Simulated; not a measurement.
Theory: DFT PBE, scalar-relativistic, plane waves, PAW. Settings: cutoff 420 eV, Γ-centred meshes spaced at most about 0.3 Å⁻¹ (2π included), Gaussian smearing. Spin is collinear.

Temperature and zero-point effects are left out.

Compare these two cells of KCoF₃, each relaxed at this level.

1. (parallel moments up to 2.5 μB)

```yaml
crystal:
  lattice:
    - [3.59753, 0.00000, 0.00000]
    - [-1.79877, 3.11555, 0.00000]
    - [0.00000, 0.00000, 6.45699]
  atoms:
    - { symbol: K, position: [0.00000, 0.00000, 0.21314] }
    - { symbol: Co, position: [0.66667, 0.33333, 0.73631] }
    - { symbol: F, position: [0.33333, 0.66667, 0.93409] }
    - { symbol: F, position: [0.66667, 0.33333, 0.42798] }
    - { symbol: F, position: [0.00000, 0.00000, 0.68847] }
```

2. (parallel moments up to 2.4 μB)

```yaml
crystal:
  lattice:
    - [3.18850, 0.00000, 0.00000]
    - [0.00000, 3.82896, 3.60863]
    - [0.00000, -3.82896, 3.60863]
  atoms:
    - { symbol: K, position: [0.50000, 0.51927, 0.51927] }
    - { symbol: Co, position: [0.00000, 0.04268, 0.04268] }
    - { symbol: F, position: [0.00000, 0.78112, 0.78112] }
    - { symbol: F, position: [0.50000, 0.26854, 0.94448] }
    - { symbol: F, position: [0.50000, 0.94448, 0.26854] }
```

Question: Which would you expect to be lower, and how large is the difference?

Answer: Cell 1 is lower, by 4 meV/atom. Cell 1 has space group P3m1 (No. 156), 14.5 Å³/atom and a gap of 0.99 eV on its mesh; cell 2 has space group Amm2 (No. 38), 17.6 Å³/atom and a gap of 0.71 eV. Counting F atoms around Co and K (those within 1.25 times the shortest such distance or 1.15 times the sum of covalent radii; a plus sign parts nearer from farther groups), cell 1 has K 3+3+1, Co 4+3 and cell 2 has K 4, Co 1+4. The denser one is the lower, and pressure would at first widen the difference. In cell 1, K has 3 F at 2.50 Å, 3 F at 2.75 Å and 1 F at 3.07 Å; Co is surrounded by 4 F at 1.99–2.10 Å and 3 F at 2.44 Å; around F on its first site lie 3 Co at 2.44 Å, 3 F at 2.61 Å and 3 K at 2.75 Å; 2 more sites not described. In cell 2, K has 2 F at 2.47 Å and 2 F at 2.66 Å; around Co lie 1 F at 1.89 Å and 4 F at 2.07 Å; around F on a site of symmetry mm2 lie 1 Co at 1.89 Å and 2 K at 2.47 Å; 1 more site not described. Both come from invented guesses. The lowest form computed isn't among them: it has space group P4/mmm (No. 123), 13.8 Å³/atom and lies 187 meV/atom below the best shown.

Kohn–Sham gaps at this level usually fall short of measured ones. No Hubbard U is applied to the 3d shell of Co. The magnetic state reached may not be the lowest. Cells relaxed within their symmetry can be saddle points. Some candidate types were left out of the draw beforehand, so a known form may be missing.
